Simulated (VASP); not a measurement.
# ZrS2 in VASP: notebook, part 2 of 2

VASP 6.6.1.

## 4. Single point, PBE+D3(BJ) (the lower layer alone in the bilayer's cell)

The input, INCAR:

```
SYSTEM = ZrS2
  PREC = Accurate
  ENCUT = 520
  EDIFF = 1E-6
  ISMEAR = 0
  SIGMA = 0.05
  LREAL = .False.
  LASPH = .True.
  NELM = 100
  ALGO = Normal
  ISIF = 2
  LWAVE = .False.
  LCHARG = .False.
  LDIPOL = .True.
  IDIPOL = 3
  DIPOL = 0.5 0.5 0.255
  GGA = PE
  IVDW = 12
  NBANDS = 19
```

The input, KPOINTS:

```
regular mesh
0
Gamma
  9 9 1
  0 0 0
```

The input, POSCAR:

```
ZrS2
1.0
    3.6492441831      0.0000000000      0.0000000000
   -1.8246220916      3.1603381672      0.0000000000
    0.0000000000      0.0000000000     23.3346168787
Zr S
1 2
Direct
    0.0000000000      0.0000000000      0.2553568482
    0.3333333333      0.6666666667      0.3178671618
    0.6666666667      0.3333333333      0.1928465345
```

Potentials or basis: VASP PAW PBE potentials, release 64 (Zr_sv, S).

The run is started by

```
cat potpaw_PBE.64/Zr_sv/POTCAR potpaw_PBE.64/S/POTCAR > POTCAR
mpirun -np 1 vasp_std > vasp.out
```

OUTCAR:

```text
SYSTEM = ZrS2
   PREC = Accurate
   ENCUT = 520
   EDIFF = 1E-6
   ISMEAR = 0
   LREAL = .False.
   LASPH = .True.
   NELM = 100
   ISIF = 2
   GGA = PE
   IVDW = 12
 IVDW          = 12

 ion  position               nearest neighbor table
   1  0.000  0.000  0.255-   2 2.56   2 2.56   2 2.56   3 2.56   3 2.56   3 2.56
   2  0.333  0.667  0.318-   1 2.56   1 2.56   1 2.56
   3  0.667  0.333  0.193-   1 2.56   1 2.56   1 2.56

  LATTYP: Found a hexagonal cell.
 ALAT       =     3.6492441831
 C/A-ratio  =     6.3943698223

  Lattice vectors:

 A1 = (   3.6492441831,   0.0000000000,   0.0000000000)
 A2 = (  -1.8246220916,   3.1603381672,   0.0000000000)
 A3 = (   0.0000000000,   0.0000000000,  23.3346168787)

Analysis of symmetry for initial positions (statically):
=====================================================================
 Subroutine PRICEL returns:
 Original cell was already a primitive cell.

 Routine SETGRP: Setting up the symmetry group for a
 hexagonal supercell.

 Subroutine GETGRP returns: Found 12 space group operations
 (whereof  6 operations were pure point group operations)
[... 165 lines left out ...]
 fundamental gap:      1.1261487260
 Fermi energy:        -3.3018530798

 k-point     1 :       0.0000    0.0000    0.0000
  band No.  band energies     occupation
      1     -52.4921      2.00000
      2     -30.5587      2.00000
      3     -30.3991      2.00000
      4     -30.3991      2.00000
      5     -16.0664      2.00000
      6     -14.9187      2.00000
[... 241 lines left out ...]
      6     -14.8889      2.00000
[... 11 lines left out ...]
     18       4.9801      0.00000
     19       5.4612      0.00000

------------------------ aborting loop because EDIFF is reached ----------------------------------------

 vacuum level on the upper side and lower side of the slab       (xc-potential included)        -0.111        -0.111

 Edisp (eV)   -0.73682

 E8    (eV) :    -0.3342

  FORCE on cell =-STRESS in cart. coord.  units (eV):
  Direction    XX          YY          ZZ          XY          YZ          ZX
  --------------------------------------------------------------------------------------
  -------------------------------------------------------------------------------------
  Total      -0.04315    -0.04315    -0.02023     0.00000     0.00000     0.00000
  in kB      -0.25691    -0.25691    -0.12043     0.00000     0.00000     0.00000
  external pressure =       -0.21 kB  Pullay stress =        0.00 kB

 VOLUME and BASIS-vectors are now :
 -----------------------------------------------------------------------------
  energy-cutoff  :      520.00
  volume of cell :      269.11
      direct lattice vectors                 reciprocal lattice vectors
     3.649244183  0.000000000  0.000000000     0.274029347  0.158210917  0.000000000
    -1.824622092  3.160338167  0.000000000     0.000000000  0.316421834  0.000000000
     0.000000000  0.000000000 23.334616879     0.000000000  0.000000000  0.042854785

 POSITION                                       TOTAL-FORCE (eV/Angst)
 -----------------------------------------------------------------------------------
      0.00000      0.00000      5.95865         0.000000      0.000000     -0.000000
     -0.00000      2.10689      7.41731        -0.000000      0.000000      0.002366
      1.82462      1.05345      4.50000        -0.000000     -0.000000     -0.002366
 -----------------------------------------------------------------------------------
    total drift:                                0.000000      0.000000     -0.000034

  FREE ENERGIE OF THE ION-ELECTRON SYSTEM (eV)
  ---------------------------------------------------
  free  energy   TOTEN  =       -22.1639262514 eV

  energy  without entropy=      -22.1639262514  energy(sigma->0) =      -22.16392625

 vacuum level on the upper side and lower side of the slab         2.654         2.653
```

OSZICAR:

```text
N       E                     dE             d eps       ncg     rms          rms(c)
DAV:   1     0.213170848151E+03    0.21317E+03   -0.99883E+03   512   0.958E+02
DAV:   2     0.985374461185E+00   -0.21219E+03   -0.20795E+03   638   0.233E+02
DAV:   3    -0.228402217580E+02   -0.23826E+02   -0.23738E+02   786   0.760E+01
[... 14 lines left out ...]
DAV:  18    -0.214270956608E+02   -0.28063E-04   -0.10697E-06   526   0.318E-03    0.948E-04
DAV:  19    -0.214271070334E+02   -0.11373E-04   -0.46221E-07   466   0.185E-03    0.312E-04
DAV:  20    -0.214271099414E+02   -0.29080E-05   -0.10074E-07   450   0.892E-04    0.220E-04
DAV:  21    -0.214271110420E+02   -0.11006E-05   -0.31866E-08   424   0.496E-04    0.133E-04
DAV:  22    -0.214271112470E+02   -0.20504E-06   -0.56268E-09   405   0.241E-04
   1 F= -.22163926E+02 E0= -.22163926E+02  d E =-.768328E-22
```

Run time: 78 s. Hardware: 1 thread of Intel Xeon Platinum 8488C (Sapphire Rapids), shared host; peak memory 0.39 GiB.

Results:

| Property | Result |
| --- | --- |
| Free energy | -22.1639 eV |
| Band gap on the k mesh | 1.13 eV, indirect (least direct gap 1.69 eV) |
| Dispersion energy per atom | -0.246 eV |

Forces in eV/Å, atoms in the order of the input:
```
Zr   0.000  0.000  0.000
S    0.000  0.000  0.002
S    0.000  0.000 -0.002
```

Levels at points of the mesh, in eV from the valence-band top:
```tsv
k point	band 9	band 10	band 11	band 12	band 13	band 14	band 15	band 16
(0.00, 0.00, 0.00)	-2.61	-0.88	0.00	0.00	1.69	1.69	2.57	5.23
```

## 5. Overview

```tsv
cell	smearing	gap on the mesh (eV)
P-3m1, 123.02 Å³/atom	gaussian 0.02 eV	1.13
P-3m1, 123.25 Å³/atom	gaussian 0.02 eV	1.14
the lower layer alone in the bilayer's cell	gaussian 0.05 eV	1.13
```

Alike in all rows: task single point; level PBE+D3(BJ); potentials or basis VASP PAW PBE potentials, release 64 (Zr_sv, S); no spin polarisation; k mesh 9 × 9 × 1; cutoff (eV) 520.

Absolute energies hang on the potentials; compare differences alone.
